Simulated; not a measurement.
**Formation energy of LiPb**

```xyz
2
Lattice="2.5278 1.4594 2.0647 -2.5278 1.4594 2.0647 0.0000 -2.9188 2.0647" Properties=species:S:1:pos:R:3 pbc="T T T"
Li    0.0000    0.0000    3.0970
Pb    0.0000    0.0000    0.0000
```

The cell comes from a relaxation on PAW files under the same functional, begun from a database entry that needn't be the ground state.

All numbers are PBE results (scalar-relativistic) from the program, with a Γ-centred 12×12×12 k mesh, Fermi–Dirac smearing of 0.05 eV, no spin polarisation. Methods: LAPW: all electrons, basis error target 0.5 meV/atom; PAW: frozen-core files, cutoff 420 eV; norm-conserving: pseudopotentials, cutoff 1034 eV.

The elements are taken as Li bcc, Pb fcc, each relaxed on PAW files under the same functional and computed by the same method as the compound; zero-point and thermal terms are left out.

Spin–orbit coupling is left out, which matters for the heavy atoms. The norm-conserving files are those that the library serves for this functional.

(1) What is the formation energy by LAPW, and how far do the other methods lie from it?

(2) Give the LAPW value for one formula unit in kJ/mol.

Results:

(1) -0.273 eV/atom; PAW +0.1 meV/atom; norm-conserving +1.4 meV/atom. The compound is bound against these elements; other compounds of the system weren't compared.

(2) -0.273 eV/atom × 2 atoms × 96.485 kJ/(mol·eV) = -52.7 kJ/mol, at zero temperature and without zero-point motion.

Time and hardware: 3 timed runs behind this (inputs of 2 atoms) took 8.1 to 30 s of wall time each, on one thread of Intel Xeon Platinum 8275CL (Skylake/Cascade Lake). Launch command: `dft run input.yaml --threads 1 --pin off --max-ram 2048MiB --backend cpu --events-out ev --progress --plain --runs-dir out`. The hosts were shared with other jobs. The program was a development build.
